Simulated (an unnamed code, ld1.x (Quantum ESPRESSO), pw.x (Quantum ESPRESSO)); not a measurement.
# pw.x on bcc Si: one setting changed

Potential: norm-conserving RRKJ (Kleinman–Bylander form), ld1.x (Quantum ESPRESSO) 7.5, PBEsol; core [Ne], reference 3s2 3p2; waves: 3p (bound): rc 1.55 bohr; 3d channel at 2.98 Ry: rc 1.40 bohr; 3s (bound): rc 1.35 bohr; local part: the s channel; core correction: none.

The reference run (k-mesh 15³, cutoffs 100/400 Ry, Fermi–Dirac 0.01 Ry, mixing_beta 0.4, conv_thr 1e-9, no spin) gives 0.50 GPa at 14.254 Å³/atom, where all-electron LAPW gives 0.14 GPa. This run, with its own iteration cap, changes k-mesh points per axis to 1, a wrong or extreme entry chosen on purpose.

```
&control
  calculation='scf', prefix='x', pseudo_dir='./', outdir='./tmp', tstress=.true., disk_io='none'
/
&system
  ibrav=0, nat=1, ntyp=1, ecutwfc=100, ecutrho=400, nbnd=9,
  occupations='smearing', smearing='fd', degauss=0.01
/
&electrons
  conv_thr=1e-09, mixing_beta=0.4, electron_maxstep=70
/
ATOMIC_SPECIES
Si 1.0 Si.UPF
CELL_PARAMETERS angstrom
  -1.52742158 1.52742158 1.52742158
  1.52742158 -1.52742158 1.52742158
  1.52742158 1.52742158 -1.52742158
ATOMIC_POSITIONS crystal
Si 0.0000 0.0000 0.0000
K_POINTS automatic
1 1 1 0 0 0
```

```bash
pw.x < Si.scf.in > Si.scf.out
```

Problem. How does the run end?

Solution. It converges in 7 iterations; the free energy moves by +16.60 eV/atom and the pressure by +236.54 GPa. The result is not a property of the crystal.

```
Message from routine setup:
     using ibrav=0 with symmetry is DISCOURAGED, use correct ibrav instead
     lattice parameter (alat)  =       4.9994  a.u.
     unit-cell volume          =      96.1908 (a.u.)^3
     number of electrons       =         4.00
     number of Kohn-Sham states=            9
     kinetic-energy cutoff     =     100.0000  Ry
     charge density cutoff     =     400.0000  Ry
     scf convergence threshold =      1.0E-09
     Exchange-correlation= PBESOL
     number of k points=     1  Fermi-Dirac smearing, width (Ry)=  0.0100
     iteration #  1     ecut=   100.00 Ry     beta= 0.40
     total energy              =      -6.64787743 Ry
     estimated scf accuracy    <       0.06322858 Ry
     iteration #  2     ecut=   100.00 Ry     beta= 0.40
     total energy              =      -6.64327044 Ry
     estimated scf accuracy    <       0.02016931 Ry
     iteration #  3     ecut=   100.00 Ry     beta= 0.40
     total energy              =      -6.64428502 Ry
     estimated scf accuracy    <       0.00004890 Ry
     iteration #  4     ecut=   100.00 Ry     beta= 0.40
     total energy              =      -6.64431693 Ry
     estimated scf accuracy    <       0.00001387 Ry
     iteration #  5     ecut=   100.00 Ry     beta= 0.40
     total energy              =      -6.64431762 Ry
     estimated scf accuracy    <       0.00000006 Ry
     iteration #  6     ecut=   100.00 Ry     beta= 0.40
     total energy              =      -6.64431787 Ry
     estimated scf accuracy    <       0.00000028 Ry
     iteration #  7     ecut=   100.00 Ry     beta= 0.40
     the Fermi energy is    22.9113 ev
!    total energy              =      -6.64431789 Ry
     estimated scf accuracy    <          6.3E-11 Ry
     smearing contrib. (-TS)   =      -0.03841240 Ry
     The total energy is F=E-TS. E is the sum of the following terms:
     one-electron contribution =       5.85018978 Ry
     hartree contribution      =       0.16732521 Ry
     xc contribution           =      -2.53688284 Ry
     ewald contribution        =     -10.08653764 Ry
     convergence has been achieved in   7 iterations
          total   stress  (Ry/bohr**3)                   (kbar)     P=     2370.43
     Message from routine punch:
     Nothing written, as per user request (disk_io='none')
```

The run took about 0.4 s on one core of a shared host (Neoverse-V1, 32 threads, 247 GiB, load 26).
